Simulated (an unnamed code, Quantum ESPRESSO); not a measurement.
# K(100), 5 layers, one monolayer of S on hollow sites: vacuum level and surface dipole, part 4 of 6

Wanted: work functions and the surface dipole of K(100), 5 layers, one monolayer of S on hollow sites at several levels, with their cost.

Quantum ESPRESSO 7.5; plane-wave DFT, PBE, GBRV ultrasoft pseudopotentials; geometry and cross-check by the unnamed code with PAW datasets.

So far. Step 8 (Ground state: open boundaries by the effective …): The upper level is 4.096 eV against 4.096 eV from the periodic run.

## (9) Ground state: RPBE, GBRV ultrasoft

Next, another level on the same atoms.

Level of this step: plane-wave DFT, RPBE, GBRV ultrasoft pseudopotentials made under PBE (Quantum ESPRESSO 7.5). input_dft overrides the functional of the files.

Input file gbrv-rpbe.in:

```
&control
  prefix = 'gbrv-rpbe'
  outdir = './out'
  pseudo_dir = './pseudo'
  calculation = 'scf'
  tprnfor = .true.
/
&system
  ibrav = 0
  nat = 6
  ntyp = 2
  ecutwfc = 40
  ecutrho = 200
  input_dft = 'rpbe'
  occupations = 'smearing'
  smearing = 'mv'
  degauss = 0.02
  assume_isolated = 'esm'
  esm_bc = 'bc1'
/
&electrons
  conv_thr = 1e-07
  mixing_beta = 0.4
  electron_maxstep = 120
  mixing_mode = 'local-TF'
/
ATOMIC_SPECIES
  K   39.0983  k_pbe_v1.4.uspp.F.UPF
  S   32.0600  s_pbe_v1.4.uspp.F.UPF
CELL_PARAMETERS angstrom
  5.23000000000000 0.00000000000000 0.00000000000000
  0.00000000000000 5.23000000000000 0.00000000000000
  0.00000000000000 0.00000000000000 29.46000000000000
ATOMIC_POSITIONS crystal
  K   0.000000000000 0.000000000000 -0.197593580978
  K   0.500000000000 0.500000000000 -0.108829154678
  K   0.000000000000 0.000000000000 -0.020064728378
  K   0.500000000000 0.500000000000 0.085882611731
  K   0.000000000000 0.000000000000 0.197593580978
  S   0.500000000000 0.500000000000 0.181949217880
K_POINTS automatic
  4 4 1 0 0 0
```

Launch:

```bash
$ OMP_NUM_THREADS=1 mpirun -n 4 pw.x -nk 1 -in gbrv-rpbe.in > gbrv-rpbe.out
```

The log of the run:

```text
[banner, memory and clock lines left out]
Program PWSCF v.7.5 starts
[citation notice left out]

[...]
Message from routine setup:
[...]
bravais-lattice index     =            0
     lattice parameter (alat)  =       9.8833  a.u.
     unit-cell volume          =    5437.9188 (a.u.)^3
     number of atoms/cell      =            6
     number of atomic types    =            2
     number of electrons       =        51.00
     number of Kohn-Sham states=           31
     kinetic-energy cutoff     =      40.0000  Ry
     charge density cutoff     =     200.0000  Ry
     scf convergence threshold =      1.0E-07
     mixing beta               =       0.4000
     number of iterations used =            8  local-TF  mixing
     Exchange-correlation= RPBE
                           (   1   4  44   4   0   0   0)

     Effective Screening Medium Method
     Boundary Conditions: Vacuum-Slab-Vacuum
     total charge in unit cell        =   0.0000
     grid points for fit at edges     =        4

[...]
PseudoPot. # 1 for K  read from file:
     ./pseudo/k_pbe_v1.4.uspp.F.UPF
     Pseudo is Ultrasoft + core correction, Zval =  9.0
     Generated by new atomic code, or converted to UPF format
     Using radial grid of  841 points,  6 beta functions with:
                l(1) =   0
                l(2) =   0
                l(3) =   1
                l(4) =   1
                l(5) =   2
                l(6) =   2
     Q(r) pseudized with  6 coefficients,  rinner =    1.500   1.500   1.500
                                                       1.500   1.500

     PseudoPot. # 2 for S  read from file:
     ./pseudo/s_pbe_v1.4.uspp.F.UPF
     Pseudo is Ultrasoft + core correction, Zval =  6.0
     Generated by new atomic code, or converted to UPF format
     Using radial grid of  907 points,  6 beta functions with:
                l(1) =   0
                l(2) =   0
                l(3) =   1
                l(4) =   1
                l(5) =   2
                l(6) =   2
     Q(r) pseudized with  8 coefficients,  rinner =    1.300   1.300   1.300
                                                       1.300   1.300

     atomic species   valence    mass     pseudopotential
     K                 9.00    39.09830     K ( 1.00)
     S                 6.00    32.06000     S ( 1.00)

      8 Sym. Ops. (no inversion) found

[...]
number of k points=     6  Marzari-Vanderbilt smearing, width (Ry)=  0.0200
[...]
Dense  grid:   259935 G-vectors     FFT dimensions: (  45,  45, 256)

     Smooth grid:   185725 G-vectors     FFT dimensions: (  40,  40, 225)

     Initial potential from superposition of free atoms

     starting charge      48.4829, renormalised to      51.0000

     negative rho (up, down):  2.546E-04 0.000E+00
     Starting wfcs are   44 randomized atomic wfcs

     Self-consistent Calculation

     iteration #  1     ecut=    40.00 Ry     beta= 0.40
     Davidson diagonalization with overlap
     ethr =  1.00E-02,  avg # of iterations =  3.7

     negative rho (up, down):  5.558E-02 0.000E+00

     total energy              =    -309.49999594 Ry
     estimated scf accuracy    <      46.75424375 Ry

     iteration #  2     ecut=    40.00 Ry     beta= 0.40
[...]
negative rho (up, down):  7.502E-02 0.000E+00

[...]
total energy              =    -309.71728242 Ry
     estimated scf accuracy    <       2.83493747 Ry

     iteration #  3     ecut=    40.00 Ry     beta= 0.40
[...]
negative rho (up, down):  1.080E-01 0.000E+00

[...]
total energy              =    -309.26897109 Ry
     estimated scf accuracy    <       1.92846443 Ry

     iteration #  4     ecut=    40.00 Ry     beta= 0.40
[...]
negative rho (up, down):  8.771E-02 0.000E+00

[...]
total energy              =    -309.36968554 Ry
     estimated scf accuracy    <       0.51942867 Ry

     iteration #  5     ecut=    40.00 Ry     beta= 0.40
[...]
negative rho (up, down):  2.502E-02 0.000E+00

[...]
total energy              =    -309.23077739 Ry
     estimated scf accuracy    <       0.31643957 Ry

     iteration #  6     ecut=    40.00 Ry     beta= 0.40
[...]
negative rho (up, down):  2.544E-02 0.000E+00

[...]
total energy              =    -309.36390321 Ry
     estimated scf accuracy    <       0.25266143 Ry

[...]
iteration # 28     ecut=    40.00 Ry     beta= 0.40
[...]
negative rho (up, down):  2.754E-05 0.000E+00

[...]
total energy              =    -309.43816104 Ry
     estimated scf accuracy    <       0.00000143 Ry

     iteration # 29     ecut=    40.00 Ry     beta= 0.40
[...]
negative rho (up, down):  3.809E-05 0.000E+00

[...]
total energy              =    -309.43815657 Ry
     estimated scf accuracy    <       0.00000039 Ry

     iteration # 30     ecut=    40.00 Ry     beta= 0.40
[...]
c_bands:  2 eigenvalues not converged
     c_bands:  2 eigenvalues not converged
     c_bands:  2 eigenvalues not converged
[...]
negative rho (up, down):  6.313E-05 0.000E+00

[...]
total energy              =    -309.43814904 Ry
     estimated scf accuracy    <       0.00000057 Ry

     iteration # 31     ecut=    40.00 Ry     beta= 0.40
[...]
negative rho (up, down):  8.505E-05 0.000E+00

[...]
End of self-consistent calculation

          k = 0.0000 0.0000 0.0000 ( 23145 PWs)   bands (ev):

   -35.5916 -35.3839 -35.2406 -34.2822 -33.5395 -19.0562 -19.0285 -19.0285
   -18.8560 -18.8235 -18.8235 -18.6977 -18.6876 -18.6876 -17.8126 -17.8126
   -17.6798 -17.0858 -16.9139 -16.9139 -12.8519  -4.9095  -4.1515  -3.4777
    -3.1337  -3.1337  -2.9452  -2.0128  -1.3953  -1.1178  -0.4964

          k = 0.0000 0.2500 0.0000 ( 23172 PWs)   bands (ev):

   -35.5915 -35.3838 -35.2405 -34.2821 -33.5394 -19.0558 -19.0342 -19.0279
   -18.8558 -18.8298 -18.8226 -18.6961 -18.6929 -18.6880 -17.8183 -17.8122
   -17.6792 -17.0852 -16.9207 -16.9133 -12.8352  -4.5283  -3.8238  -3.4659
    -3.3614  -3.1538  -2.6517  -1.9715  -1.6684  -1.2911  -1.0362

[...]
the Fermi energy is    -3.0757 ev

!    total energy              =    -309.43814539 Ry
     estimated scf accuracy    <       0.00000010 Ry
     smearing contrib. (-TS)   =       0.00666580 Ry
     internal energy E=F+TS    =    -309.44481119 Ry

     The total energy is F=E-TS. E is the sum of the following terms:
     one-electron contribution =    2925.84294709 Ry
     hartree contribution      =   -1466.74207597 Ry
     xc contribution           =     -53.68589073 Ry
     ewald contribution        =   -1714.85979158 Ry

     convergence has been achieved in  31 iterations

     negative rho (up, down):  8.505E-05 0.000E+00

     Forces acting on atoms (cartesian axes, Ry/au):

     atom    1 type  1   force =     0.00000000    0.00000000   -0.00242874
     atom    2 type  1   force =     0.00000000    0.00000000    0.00142570
     atom    3 type  1   force =     0.00000000    0.00000000    0.00039436
     atom    4 type  1   force =     0.00000000    0.00000000   -0.00232534
     atom    5 type  1   force =     0.00000000    0.00000000    0.00163447
     atom    6 type  2   force =     0.00000000    0.00000000    0.00193544

     Total force =     0.004462     Total SCF correction =     0.000876
     SCF correction compared to forces is large: reduce conv_thr to get better values

[...]
```

Hardware: 4 MPI ranks of Arm Neoverse V1, shared host.

Read from the output:

* free energy: -4210.1204 eV
* Fermi energy: -3.076 eV
* vacuum line at the lower end of the cell, over the Fermi level: 2.145 eV
* vacuum line at the upper end of the cell, over the Fermi level: 4.007 eV

The potential energy, planar mean oscillates, so the rows of the table below give means over windows of 1 Å about each position, cut where the curve ends. Its maxima inside the range that stand out by 2 % of the span (Å: eV): -4.5: 0.843, -2.0: 0.824, 0.9: 1.23, 4.3: 3.57. Its minima: -5.9: -4.96, -3.2: -4.81, -0.6: -4.80, 2.5: -4.79, 5.6: -5.85.

Electrostatic potential energy of an electron; zero at the Fermi level. The potential energy, planar mean by z; means over each step:

| z (Å) | potential energy, planar mean (eV) |
| --- | --- |
| -14 | 2.14 |
| -13 | 2.14 |
| -12 | 2.14 |
| -11 | 2.14 |
| -10 | 2.13 |
| -9 | 2.08 |
| -8 | 1.86 |
| -7 | 0.918 |
| -6 | -3.45 |
| -5 | -0.380 |
| -4 | -0.399 |
| -3 | -3.21 |
| -2 | 0.580 |
| -1 | -2.38 |
| 0 | -1.29 |
| 1 | 1.10 |
| 2 | -1.77 |
| 3 | -1.49 |
| 4 | 3.11 |
| 5 | -0.823 |
| 6 | -2.69 |
| 7 | 3.39 |
| 8 | 3.96 |
| 9 | 4.00 |
| 10 | 4.01 |
| 11 | 4.01 |
| 12 | 4.01 |
| 13 | 4.01 |
| 14 | 4.01 |

The upper face goes from 4.096 eV (PBE, GBRV) to 4.007 eV, a change of -0.089 eV.

## (10) Self-consistent run: LDA, GBRV ultrasoft

Level of this step: plane-wave DFT, LDA, GBRV ultrasoft pseudopotentials (Quantum ESPRESSO 7.5).

gbrv-lda.in, as its differences from the input of step 9:

```diff
@@ -1,3 +1,3 @@
 &control
-  prefix = 'gbrv-rpbe'
+  prefix = 'gbrv-lda'
   outdir = './out'
@@ -13,3 +13,2 @@
   ecutrho = 200
-  input_dft = 'rpbe'
   occupations = 'smearing'
@@ -27,4 +26,4 @@
 ATOMIC_SPECIES
-  K   39.0983  k_pbe_v1.4.uspp.F.UPF
-  S   32.0600  s_pbe_v1.4.uspp.F.UPF
+  K   39.0983  k_lda_v1.4.uspp.F.UPF
+  S   32.0600  s_lda_v1.4.uspp.F.UPF
 CELL_PARAMETERS angstrom
```

Launch:

```bash
$ OMP_NUM_THREADS=1 mpirun -n 4 pw.x -nk 1 -in gbrv-lda.in > gbrv-lda.out
```

The log of the run:

```text
[banner, memory and clock lines left out]
Program PWSCF v.7.5 starts
[citation notice left out]

[...]
Message from routine setup:
[...]
bravais-lattice index     =            0
     lattice parameter (alat)  =       9.8833  a.u.
     unit-cell volume          =    5437.9188 (a.u.)^3
     number of atoms/cell      =            6
     number of atomic types    =            2
     number of electrons       =        51.00
     number of Kohn-Sham states=           31
     kinetic-energy cutoff     =      40.0000  Ry
     charge density cutoff     =     200.0000  Ry
     scf convergence threshold =      1.0E-07
     mixing beta               =       0.4000
     number of iterations used =            8  local-TF  mixing
     Exchange-correlation=  SLA  PZ   NOGX NOGC
                           (   1   1   0   0   0   0   0)

     Effective Screening Medium Method
     Boundary Conditions: Vacuum-Slab-Vacuum
     total charge in unit cell        =   0.0000
     grid points for fit at edges     =        4

[...]
PseudoPot. # 1 for K  read from file:
     ./pseudo/k_lda_v1.4.uspp.F.UPF
     Pseudo is Ultrasoft + core correction, Zval =  9.0
     Generated by new atomic code, or converted to UPF format
     Using radial grid of  841 points,  6 beta functions with:
                l(1) =   0
                l(2) =   0
                l(3) =   1
                l(4) =   1
                l(5) =   2
                l(6) =   2
     Q(r) pseudized with  6 coefficients,  rinner =    1.500   1.500   1.500
                                                       1.500   1.500

     PseudoPot. # 2 for S  read from file:
     ./pseudo/s_lda_v1.4.uspp.F.UPF
     Pseudo is Ultrasoft + core correction, Zval =  6.0
     Generated by new atomic code, or converted to UPF format
     Using radial grid of  907 points,  6 beta functions with:
                l(1) =   0
                l(2) =   0
                l(3) =   1
                l(4) =   1
                l(5) =   2
                l(6) =   2
     Q(r) pseudized with  8 coefficients,  rinner =    1.300   1.300   1.300
                                                       1.300   1.300

     atomic species   valence    mass     pseudopotential
     K                 9.00    39.09830     K ( 1.00)
     S                 6.00    32.06000     S ( 1.00)

      8 Sym. Ops. (no inversion) found

[...]
number of k points=     6  Marzari-Vanderbilt smearing, width (Ry)=  0.0200
[...]
Dense  grid:   259935 G-vectors     FFT dimensions: (  45,  45, 256)

     Smooth grid:   185725 G-vectors     FFT dimensions: (  40,  40, 225)

     Initial potential from superposition of free atoms

     starting charge      48.4860, renormalised to      51.0000

     negative rho (up, down):  2.424E-04 0.000E+00
     Starting wfcs are   44 randomized atomic wfcs

     Self-consistent Calculation

     iteration #  1     ecut=    40.00 Ry     beta= 0.40
     Davidson diagonalization with overlap
     ethr =  1.00E-02,  avg # of iterations =  3.3

     negative rho (up, down):  5.542E-02 0.000E+00

     total energy              =    -309.06986233 Ry
     estimated scf accuracy    <      46.99071323 Ry

     iteration #  2     ecut=    40.00 Ry     beta= 0.40
[...]
negative rho (up, down):  7.780E-02 0.000E+00

[...]
total energy              =    -309.16331313 Ry
     estimated scf accuracy    <       3.73760678 Ry

     iteration #  3     ecut=    40.00 Ry     beta= 0.40
[...]
negative rho (up, down):  9.200E-02 0.000E+00

[...]
total energy              =    -308.84686295 Ry
     estimated scf accuracy    <       1.71661334 Ry

     iteration #  4     ecut=    40.00 Ry     beta= 0.40
[...]
negative rho (up, down):  7.607E-02 0.000E+00

[...]
total energy              =    -308.82599434 Ry
     estimated scf accuracy    <       0.30782376 Ry

     iteration #  5     ecut=    40.00 Ry     beta= 0.40
[...]
negative rho (up, down):  3.388E-02 0.000E+00

[...]
total energy              =    -308.74781601 Ry
     estimated scf accuracy    <       0.43731253 Ry

     iteration #  6     ecut=    40.00 Ry     beta= 0.40
[...]
negative rho (up, down):  1.794E-02 0.000E+00

[...]
total energy              =    -308.74816825 Ry
     estimated scf accuracy    <       0.19358190 Ry

[...]
iteration # 35     ecut=    40.00 Ry     beta= 0.40
[...]
c_bands:  1 eigenvalues not converged
[...]
negative rho (up, down):  3.654E-05 0.000E+00

[...]
total energy              =    -308.93249021 Ry
     estimated scf accuracy    <       0.00000025 Ry

     iteration # 36     ecut=    40.00 Ry     beta= 0.40
[...]
c_bands:  1 eigenvalues not converged
[...]
negative rho (up, down):  6.944E-05 0.000E+00

[...]
total energy              =    -308.93248227 Ry
     estimated scf accuracy    <       0.00000017 Ry

     iteration # 37     ecut=    40.00 Ry     beta= 0.40
[...]
negative rho (up, down):  7.383E-05 0.000E+00

[...]
total energy              =    -308.93248145 Ry
     estimated scf accuracy    <       0.00000011 Ry

     iteration # 38     ecut=    40.00 Ry     beta= 0.40
[...]
negative rho (up, down):  9.221E-05 0.000E+00

[...]
End of self-consistent calculation

          k = 0.0000 0.0000 0.0000 ( 23145 PWs)   bands (ev):

   -35.4962 -35.2708 -35.1390 -34.1307 -33.3462 -19.1685 -19.1430 -19.1430
   -18.9502 -18.9228 -18.9228 -18.8082 -18.7968 -18.7968 -17.8602 -17.8602
   -17.7653 -17.0916 -16.9336 -16.9336 -13.0786  -5.1916  -4.4235  -3.7615
    -3.4002  -3.4002  -3.1877  -2.2816  -1.6061  -1.3752  -0.6536

          k = 0.0000 0.2500 0.0000 ( 23172 PWs)   bands (ev):

   -35.4961 -35.2706 -35.1389 -34.1306 -33.3460 -19.1681 -19.1491 -19.1423
   -18.9500 -18.9297 -18.9217 -18.8064 -18.8023 -18.7973 -17.8664 -17.8597
   -17.7645 -17.0909 -16.9416 -16.9329 -13.0601  -4.8069  -4.1009  -3.7720
    -3.6369  -3.4230  -2.8944  -2.2155  -1.9322  -1.5481  -1.2584

[...]
the Fermi energy is    -3.3438 ev

!    total energy              =    -308.93247835 Ry
     estimated scf accuracy    <       0.00000004 Ry
     smearing contrib. (-TS)   =       0.00650693 Ry
     internal energy E=F+TS    =    -308.93898528 Ry

     The total energy is F=E-TS. E is the sum of the following terms:
     one-electron contribution =    2925.25001863 Ry
     hartree contribution      =   -1467.08848918 Ry
     xc contribution           =     -52.24072314 Ry
     ewald contribution        =   -1714.85979158 Ry

     convergence has been achieved in  38 iterations

     negative rho (up, down):  9.221E-05 0.000E+00

     Forces acting on atoms (cartesian axes, Ry/au):

     atom    1 type  1   force =     0.00000000    0.00000000    0.00291521
     atom    2 type  1   force =     0.00000000    0.00000000    0.00086358
     atom    3 type  1   force =     0.00000000    0.00000000   -0.00171381
     atom    4 type  1   force =     0.00000000    0.00000000    0.00873392
     atom    5 type  1   force =     0.00000000    0.00000000   -0.00196753
     atom    6 type  2   force =     0.00000000    0.00000000   -0.00941421

     Total force =     0.013452     Total SCF correction =     0.000508

[...]
```

Read from the output:

```
free energy                                                    : -4203.2405 eV
Fermi energy                                                   : -3.344 eV
vacuum line at the lower end of the cell, over the Fermi level : 2.361 eV
vacuum line at the upper end of the cell, over the Fermi level : 4.327 eV
```

The potential energy, planar mean oscillates, so the rows of the table below give means over windows of 1 Å about each position, cut where the curve ends. Its maxima inside the range that stand out by 2 % of the span (Å: eV): -4.5: 1.20, -2.0: 1.18, 0.9: 1.57, 4.3: 3.97. Its minima: -5.9: -4.67, -3.2: -4.49, -0.6: -4.50, 2.5: -4.37, 5.6: -5.60.

Electrostatic potential energy of an electron; zero at the Fermi level. Potential energy, planar mean against z; means over each step:

```
z (Å)  potential energy, planar mean (eV)
  -14                                2.36
  -13                                2.36
  -12                                2.36
  -11                                2.36
  -10                                2.35
   -9                                2.30
   -8                                2.09
   -7                                1.17
   -6                               -3.17
   -5                             -0.0510
   -4                             -0.0646
   -3                               -2.89
   -2                               0.928
   -1                               -2.08
    0                              -0.996
    1                                1.44
    2                               -1.39
    3                               -1.05
    4                                3.54
    5                              -0.548
    6                               -2.41
    7                                3.72
    8                                4.28
    9                                4.32
   10                                4.33
   11                                4.33
   12                                4.33
   13                                4.33
   14                                4.33
```

The upper face goes from 4.096 eV (PBE, GBRV) to 4.327 eV, a change of +0.231 eV.

(Part 4 of 6 ends here.)

[Logs are printed without paths, hosts, clocks, repeated set-up lines and the standing remarks that a program may print on its own settings, such as how far it seeks lower states.]

[Hosts, paths, dates, database ids (printed as entryN), source tags and the programs' standing remarks are cut or masked in the printed files.]

[Maps of the electrostatic potential energy from the unnamed code leave out the sawtooth potential of an applied field or a dipole correction, so their vacuum need not be flat; planar profiles and work functions include it.]
